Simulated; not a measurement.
**Is this BAs structure a true minimum?**

The cell was reached from a generator's guess, though it ends in a space group that the Crystallography Open Database lists for this formula.

Theory: DFT PBE, scalar-relativistic, plane waves, PAW. Plane waves to 420 eV, a k mesh through Γ of 10×10×10 on the computed 2-atom cell and Gaussian smearing (0.02 eV); no spin polarisation.

The cell below (2 atoms, space group F-43m (No. 216)) is relaxed within its symmetry.

```yaml
crystal:
  lattice:
    - [0.00000, 2.40445, 2.40445]
    - [2.40445, 0.00000, 2.40445]
    - [2.40445, 2.40445, 0.00000]
  atoms:
    - { symbol: B, position: [0.25000, 0.25000, 0.25000] }
    - { symbol: As, position: [0.50000, 0.50000, 0.50000] }
```

For the test a repeat of it with 8 atoms (edges 3.40, 5.89, 5.89 Å) was strained at random (σ = 1.5 % a component), the atoms were moved at random (σ = 0.05 Å), and all was relaxed again on a coarse 4×4×4 mesh (in the run’s order of axes) with 0.10 eV smearing, with no symmetry imposed.

Question: Does it come back?

Answer: It returns, within 1 meV/atom of the unmoved cell on that mesh and with the same symmetry when read at 0.1 Å (Imm2 at 0.01 Å, so small strains and shifts remain). So it is stable against the distortions that fit this cell and that this random move excites. Modes that don't fit the cell aren't tested.

Wall time of the runs, where recorded: PBE single point (8 atoms), 8.8 s; PBE cell relaxation (2 runs, 2 to 8 atoms), 4.1 to 88 s each. They ran on one thread of Arm Neoverse V1. Launch command: `dft run input.yaml --threads 1 --pin off --max-ram 2560MiB --backend cpu --events-out ev --progress --plain --runs-dir out`. Each time covers all that its run computed. The hosts were shared, so the times are rough. The program was a development build.
